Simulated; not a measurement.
Ribbons are cut from the relaxed SiGe monolayer (P3m1, bond 2.35 Å, gap on the mesh 0.00 eV); N counts dimer lines (armchair) or zigzag chains, and the edge energy is per length, the mean of both edges over the sheet.

Level of theory: DFT PBE, scalar-relativistic, plane waves, PAW.

Cutoff 420 eV, Gaussian smearing of 0.05 eV, energies at zero smearing, symmetry of each start kept, collinear spin where a moment is listed.

```tsv
start	atoms	k mesh	edge energy (eV/Å)	period (Å)	gap on the mesh (eV)	highest filled level or Fermi level under vacuum (eV)	size of the moment (μB per cell)
zigzag, N = 4, edge spins started parallel	8	1×1×23	0.295	3.922	0	4.76	0.86
zigzag, N = 4, edge spins started opposed	8	1×1×23	0.290	3.920	0.31	-	0.00
```

A dash: not computed, or not clear enough to read.

The gap is read on a mesh, which can miss the band edges, so it can be too wide.

Cost: 2 runs of about 56 core-minutes in all, on Arm Neoverse V1 (shared hosts).